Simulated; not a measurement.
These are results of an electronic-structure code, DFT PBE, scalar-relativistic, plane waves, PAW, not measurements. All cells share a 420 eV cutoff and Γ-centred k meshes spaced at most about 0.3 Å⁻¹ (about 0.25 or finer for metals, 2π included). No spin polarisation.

Temperature and zero-point effects are left out.

Question: Order these relaxed structures of BiSb₂O₂ by energy, lowest first, with the energy over the lowest of them.
A.

```xyz
5
Lattice="4.1719 0.0000 0.0000 0.0000 4.1719 0.0000 0.0000 0.0000 6.4714" Properties=species:S:1:pos:R:3 pbc="T T T"
Sb    2.0859    2.0859    3.2357
Sb    0.0000    0.0000    0.0000
Bi    2.0859    2.0859    0.0000
O     0.0000    0.0000    4.4733
O     0.0000    0.0000    1.9981
```

B.

```xyz
5
Lattice="-2.4146 2.4146 4.8162 2.4146 -2.4146 4.8162 2.4146 2.4146 -4.8162" Properties=species:S:1:pos:R:3 pbc="T T T"
Sb    2.4146    0.0000    2.4081
Sb    0.0000    2.4146    2.4081
Bi    0.0000    0.0000    0.0000
O     0.0000    0.0000    2.5322
O     0.0000    0.0000    7.1001
```

C.

```xyz
5
Lattice="4.1667 0.0000 0.0000 0.0000 4.1667 0.0000 0.0000 0.0000 8.9626" Properties=species:S:1:pos:R:3 pbc="T T T"
Sb    0.0000    0.0000    3.1359
Sb    0.0000    0.0000    5.8267
Bi    2.0833    2.0833    0.0000
O     0.0000    2.0833    0.0000
O     2.0833    0.0000    0.0000
```

Answer: B (0 meV/atom), A (423 meV/atom), C (442 meV/atom). Forms: B I4/mmm; A P4/mmm; C P4/mmm. C holds Sb–Sb pairs (shortest 2.69 Å) (bonds between like non-metal atoms; other contacts aren't counted). All come from invented guesses. The lowest form computed isn't among them: it has space group I4/mmm (No. 139), 20.4 Å³/atom and lies 0.34 eV/atom below the best shown.

The k mesh leaves some 4 meV/atom of noise in the energy of each metallic cell. Weakly bound directions are ill-defined at this level, which has no dispersion term (P4/mmm at 31.1 Å³/atom), and this can change margins and order among such cells. Spin–orbit coupling, which can matter for Bi and Sb, is left out. In I4/mmm, P4/mmm at 22.5 Å³/atom, P4/mmm at 31.1 Å³/atom an odd number of electrons in the primitive cell allows no gap without spin; a larger cell or a magnetic state could open one. Cells relaxed within their symmetry can be saddle points. Some types were kept out of the candidates beforehand, so the set may lack a known form.
